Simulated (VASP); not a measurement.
# CaNi2P2 (I4/mmm) in VASP: single point with PBE

Aim: the single point of CaNi2P2 with PBE.

All numbers are computed with VASP 6.6.1; they aren't measurements. Logs are shortened: lines on timing, memory, paths and dates and some standing lists are left out, and cuts for length are marked.

## 1. The structure

The structure is tetragonal, space group I4/mmm (No. 139). Conventional cell: a = 3.949 Å, b = 3.949 Å, c = 9.607 Å, α = 90.00°, β = 90.00°, γ = 90.00°. Ca (site symmetry 4/mmm) has 8 P at 3.04 Å and 8 Ni at 3.11 Å as nearest neighbours. Around P (site symmetry 4mm) lie 4 Ni at 2.31 Å and 1 P at 2.40 Å. Ni (site symmetry -4m2) is surrounded by 4 P at 2.31 Å.

The cell was built by a generator and needn't be a form met in nature.

## 2. Single point, PBE

Contents of INCAR:

```
  PREC = Accurate
  ENCUT = 520
  EDIFF = 1E-6
  ISMEAR = 1
  SIGMA = 0.2561
  LREAL = F
  LASPH = T
  NELM = 60
  ALGO = Fast
  ISIF = 2
  LWAVE = F
  LCHARG = F
  GGA = PE
  NBANDS = 28
```

Contents of KPOINTS:

```
Automatic mesh
0
Gamma
  9 9 9
```

Contents of POSCAR:

```
CaNi2P2
1.0
    0.0000000000      3.9491190000      0.0000000000
    3.9491190000      0.0000000000      0.0000000000
    1.9745590000      1.9745590000     -4.8033720000
Ca P Ni
1 2 2
Direct
    0.0000000000      0.0000000000      0.0000000000
    0.3750000000      0.3750000000      0.2500000000
    0.6250000000      0.6250000000      0.7500000000
    0.7500000000      0.2500000000      0.5000000000
    0.2500000000      0.7500000000      0.5000000000
```

Potentials or basis: VASP PAW PBE potentials, release 64 (Ca_sv, P, Ni).

Run with:

```console
$ cat potpaw_PBE.64/Ca_sv/POTCAR potpaw_PBE.64/P/POTCAR potpaw_PBE.64/Ni/POTCAR > POTCAR
$ mpirun -np 1 vasp_std > vasp.out
```

OUTCAR:

```text
PREC = Accurate
   ENCUT = 520
   EDIFF = 1E-6
   ISMEAR = 1
   LREAL = F
   LASPH = T
   NELM = 60
   ISIF = 2
   GGA = PE

 ion  position               nearest neighbor table
   1  0.000  0.000  0.000-   2 3.04   3 3.04   3 3.04   3 3.04   2 3.04   2 3.04   3 3.04   2 3.04
                             5 3.11   4 3.11   5 3.11   4 3.11   4 3.11   5 3.11   5 3.11   4 3.11
   2  0.375  0.375  0.250-   4 2.31   5 2.31   5 2.31   4 2.31   3 2.40   1 3.04   1 3.04   1 3.04
                             1 3.04
   3  0.625  0.625  0.750-   4 2.31   5 2.31   5 2.31   4 2.31   2 2.40   1 3.04   1 3.04   1 3.04
                             1 3.04
   4  0.750  0.250  0.500-   2 2.31   3 2.31   2 2.31   3 2.31   5 2.79   5 2.79   5 2.79   5 2.79
                             1 3.11   1 3.11   1 3.11   1 3.11
   5  0.250  0.750  0.500-   2 2.31   3 2.31   2 2.31   3 2.31   4 2.79   4 2.79   4 2.79   4 2.79
                             1 3.11   1 3.11   1 3.11   1 3.11

  LATTYP: Found a body centered tetragonal cell.
 ALAT       =     3.9491190000
 C/A-ratio  =     2.4326296574

  Lattice vectors:

 A1 = (  -1.9745590000,   1.9745600000,   4.8033720000)
 A2 = (   1.9745600000,  -1.9745590000,   4.8033720000)
 A3 = (   1.9745590000,   1.9745590000,  -4.8033720000)

Analysis of symmetry for initial positions (statically):
=====================================================================
 Subroutine PRICEL returns:
 Original cell was already a primitive cell.

 Routine SETGRP: Setting up the symmetry group for a
 body centered tetragonal supercell.

 Subroutine GETGRP returns: Found 16 space group operations
 (whereof 16 operations were pure point group operations)
 out of a pool of 16 trial point group operations.

The static configuration has the point symmetry D_4h.

Analysis of symmetry for dynamics (positions and initial velocities):
=====================================================================
 Subroutine PRICEL returns:
 Original cell was already a primitive cell.

 Routine SETGRP: Setting up the symmetry group for a
 body centered tetragonal supercell.

 Subroutine GETGRP returns: Found 16 space group operations
 (whereof 16 operations were pure point group operations)
 out of a pool of 16 trial point group operations.

The dynamic configuration has the point symmetry D_4h.

 Subroutine INISYM returns: Found 16 space group operations
 (whereof 16 operations are pure point group operations),
 and found     1 'primitive' translations

----------------------------------------------------------------------------------------

                                     Primitive cell

  volume of cell :      74.9112

  direct lattice vectors                    reciprocal lattice vectors
     0.000000000  3.949119000  0.000000000     0.000000000  0.253221035  0.104093515
     3.949119000  0.000000000  0.000000000     0.253221035  0.000000000  0.104093515
     1.974559000  1.974559000 -4.803372000     0.000000000  0.000000000 -0.208187082

  length of vectors
     3.949119000  3.949119000  5.556091167     0.273781578  0.273781578  0.208187082

  position of ions in fractional coordinates (direct lattice)
     0.000000000  0.000000000  0.000000000
     0.375000000  0.375000000  0.250000000
     0.625000000  0.625000000  0.750000000
     0.750000000  0.250000000  0.500000000
     0.250000000  0.750000000  0.500000000

  ion indices of the primitive-cell ions
   primitive index   ion index
                 1           1
                 2           2
                 3           3
                 4           4
                 5           5

----------------------------------------------------------------------------------------

 KPOINTS: Automatic mesh

Automatic generation of k-mesh.
 Grid dimensions read from file:
 generate k-points for:    9    9    9

 Generating k-lattice:

  Cartesian coordinates                     Fractional coordinates (reciprocal lattice)
     0.000000000  0.028135671  0.011565946     0.111111111  0.000000000  0.000000000
     0.028135671  0.000000000  0.011565946     0.000000000  0.111111111  0.000000000
     0.000000000  0.000000000 -0.023131898     0.000000000  0.000000000  0.111111111

  Length of vectors
     0.030420175  0.030420175  0.023131898

  Shift w.r.t. Gamma in fractional coordinates (k-lattice)
     0.000000000  0.000000000  0.000000000

 Subroutine IBZKPT returns following result:
 ===========================================

 Found     75 irreducible k-points:

 Following reciprocal coordinates:
            Coordinates               Weight
  0.000000  0.000000  0.000000      1.000000
  0.111111  0.000000 -0.000000      8.000000
  0.222222  0.000000 -0.000000      8.000000
  0.333333  0.000000 -0.000000      8.000000
  0.444444  0.000000 -0.000000      8.000000
  0.111111  0.111111 -0.000000      8.000000
[... 16 lines left out ...]
 -0.333333  0.333333  0.000000      4.000000
  0.444444  0.444444 -0.000000      8.000000
 [... further k-points ...]
   k-points           NKPTS =     75   k-points in BZ     NKDIM =     75   number of bands    NBANDS=     28
   number of dos      NEDOS =    301   number of ions     NIONS =      5
   total plane-waves  NPLWV =  37800
   dimension x,y,z NGX =    30 NGY =   30 NGZ =   42
   dimension x,y,z NGXF=    60 NGYF=   60 NGZF=   84
   ions per type =               1   2   2
   NGX,Y,Z   is equivalent  to a cutoff of  12.63, 12.63, 12.57 a.u.
   NGXF,Y,Z  is equivalent  to a cutoff of  25.26, 25.26, 25.13 a.u.
 SYSTEM =  unknown system
   PREC   = accura    normal or accurate (medium, high low for compatibility)
   ISTART =      0    job   : 0-new  1-cont  2-samecut
   ICHARG =      2    charge: 1-file 2-atom 10-const
   ISPIN  =      1    spin polarized calculation?
   LNONCOLLINEAR =      F non collinear calculations
   LSORBIT =      F    spin-orbit coupling
   LASPH  =      T    aspherical Exc in radial PAW
   ENCUT  =  520.0 eV  38.22 Ry    6.18 a.u.   7.34  7.34 10.33*2*pi/ulx,y,z
   NELM   =     60;   NELMIN=  2; NELMDL= -5     # of ELM steps
   EDIFF  = 0.1E-05   stopping-criterion for ELM
   LREAL  =      F    real-space projection
   EDIFFG = 0.1E-04   stopping-criterion for IOM
   NSW    =      0    number of steps for IOM
   IBRION =     -1    ionic relax: 0-MD 1-quasi-New 2-CG
   NFREE  =      0    steps in history (QN), initial steepest desc. (CG)
   ISIF   =      2    stress and relaxation
   ISYM   =      2    0-nonsym 1-usesym 2-fastsym
   POTIM  = 0.5000    time-step for ionic-motion
   TEBEG  =    0.0;   TEEND  =   0.0 temperature during run
   PSTRESS=    0.0 pullay stress
   NELECT =      40.0000    total number of electrons
   NUPDOWN=      -1.0000    fix difference up-down
   EMIN   =  10.00;   EMAX   =-10.00  energy-range for DOS
   EFERMI =   0.00;   METHOD = LEGACY
   ISMEAR =     1;   SIGMA  =   0.26  broadening in eV -4-tet -1-fermi 0-gaus
   EFERMI_NEDOS =   21; number of points for ismear=-14 and -15
   IALGO  =     68    algorithm
   IMIX   =      4    mixing-type and parameters
     AMIX     =   0.40;   BMIX     =  1.00
     AMIX_MAG =   1.60;   BMIX_MAG =  1.00
  volume/ion in A,a.u.               =      14.98       101.11
  Fermi-wavevector in a.u.,A,eV,Ry     =   1.328146  2.509833 24.000307  1.763973
  Thomas-Fermi vector in A             =   2.457406
   LORBIT       =      0    0 simple, 1 ext, 2 COOP (PROOUT), +10 PAW based schemes
   GGA     = PE    functional components
   LHFCALC =     F    Hartree Fock is set to
   AEXX    =    0.0000 exact exchange contribution
   IVDW    =     0    specifies the selected vdW correction
   LEPSILON=     F    determine dielectric tensor
   LRPA    =     F    only Hartree local field effects (RPA)
 non-spin polarized calculation
 RMM-DIIS sequential band-by-band and
 Methfessel and Paxton  Order N= 1 SIGMA  =   0.26
  energy-cutoff  :      520.00
  volume of cell :       74.91
 maximum number of plane-waves:      2065
 NGX is ok and might be reduce to    30
   NGX = 15   NGY = 15   NGZ = 21

 number of electron      40.0000018 magnetization

 Free energy of the ion-electron system (eV)
  ---------------------------------------------------
  ext. energy  EPLUGINS =         0.00000000
  ---------------------------------------------------
  free energy    TOTEN  =       -27.92084622 eV

  energy without entropy =      -27.93123165  energy(sigma->0) =      -27.92430803

 E-fermi :   7.7944     XC(G=0): -11.3157

 val. band max:        7.7923672965   @ k =   0.4444   0.2222   0.1111
 cond. band min:       7.8087986687   @ k =  -0.2222   0.1111   0.0000
 fundamental gap:      0.0164313723
 Fermi energy:         7.7944343352

 k-point     1 :       0.0000    0.0000    0.0000
  band No.  band energies     occupation
      1     -32.6067      2.00000
      2     -13.6781      2.00000
      3     -13.6636      2.00000
      4     -13.6636      2.00000
      5      -5.4248      2.00000
      6      -1.8550      2.00000
[... 20 lines left out ...]
     27      12.4622     -0.00000
     28      13.4561      0.00000

 k-point     2 :       0.1111    0.0000   -0.0000
  band No.  band energies     occupation
      1     -32.6060      2.00000
      2     -13.6780      2.00000
      3     -13.6767      2.00000
      4     -13.6621      2.00000
      5      -5.3249      2.00000
      6      -1.9330      2.00000
[... 20 lines left out ...]
     27      12.4628     -0.00000
     28      13.4181      0.00000

 k-point     3 :       0.2222    0.0000   -0.0000
  band No.  band energies     occupation
      1     -32.6044      2.00000
      2     -13.7129      2.00000
      3     -13.6744      2.00000
      4     -13.6584      2.00000
      5      -5.0484      2.00000
      6      -2.1315      2.00000
[... 616 lines left out ...]
      3     -13.7247      2.00000
      4     -13.6608      2.00000
      5      -4.4168      2.00000
      6      -1.9770      2.00000
[... 20 lines left out ...]
     27      12.6345     -0.00000
     28      13.4556      0.00000

 k-point    24 :       0.4444    0.4444   -0.0000
  band No.  band energies     occupation
      1     -32.5965      2.00000
      2     -13.7462      2.00000
      3     -13.7440      2.00000
      4     -13.6570      2.00000
      5      -4.1345      2.00000
      6      -2.0740      2.00000
[... 20 lines left out ...]
     27      13.2000      0.00000
     28      13.4546      0.00000

 [... further k-points ...]

------------------------ aborting loop because EDIFF is reached ----------------------------------------

  FORCE on cell =-STRESS in cart. coord.  units (eV):
  Direction    XX          YY          ZZ          XY          YZ          ZX
  --------------------------------------------------------------------------------------
  -------------------------------------------------------------------------------------
  Total       -1.6200840     -1.6200840     -2.5607245     -0.0000000     -0.0000003     -0.0000003
  in kB      -34.6498581    -34.6498581    -54.7679872     -0.0000000     -0.0000057     -0.0000057
  external PRESSURE =     -41.3559011 kB  Pullay stress =       0.0000000 kB

 VOLUME and BASIS-vectors are now :
 -----------------------------------------------------------------------------
  energy-cutoff  :      520.00
  volume of cell :       74.91
      direct lattice vectors                 reciprocal lattice vectors
     0.000000000  3.949119000  0.000000000     0.000000000  0.253221035  0.104093515
     3.949119000  0.000000000  0.000000000     0.253221035  0.000000000  0.104093515
     1.974559000  1.974559000 -4.803372000     0.000000000  0.000000000 -0.208187082

 POSITION                                       TOTAL-FORCE (eV/Angst)
 -----------------------------------------------------------------------------------
      0.00000      0.00000      0.00000        -0.000000     -0.000000      0.000000
      1.97456      1.97456     -1.20084        -0.000000     -0.000000     -0.097392
      3.94912      3.94912     -3.60253         0.000000      0.000000      0.097392
      1.97456      3.94912     -2.40169        -0.000000      0.000000      0.000000
      3.94912      1.97456     -2.40169         0.000000      0.000000     -0.000000
 -----------------------------------------------------------------------------------
    total drift:                                0.000000     -0.000000     -0.000000

  FREE ENERGIE OF THE ION-ELECTRON SYSTEM (eV)
  ---------------------------------------------------
  free  energy   TOTEN  =       -27.9208462238 eV

  energy  without entropy=      -27.9312316501  energy(sigma->0) =      -27.92430803
```

Run time: 4.4 min. Hardware: 1 thread of Intel Xeon Platinum 8488C (Sapphire Rapids), shared host; peak memory 0.29 GiB.

Results:

```yaml
Free_energy: -27.9208 eV
Pressure: -4.1 GPa
Largest_force: 0.097 eV/Å
Band_gap_on_the_k_mesh: none (metal or under the smearing width)
```

Forces in eV/Å, atoms in the order of the input:
```
Ca   0.000  0.000  0.000
P    0.000  0.000 -0.097
P    0.000  0.000  0.097
Ni   0.000  0.000  0.000
Ni   0.000  0.000  0.000
```

Stress tensor (GPa, compression positive):
```
-3.46  0.00  0.00
 0.00 -3.46  0.00
 0.00  0.00 -5.48
```

Spin polarisation is off, so any magnetic state and its effect on volume and gap are missing.
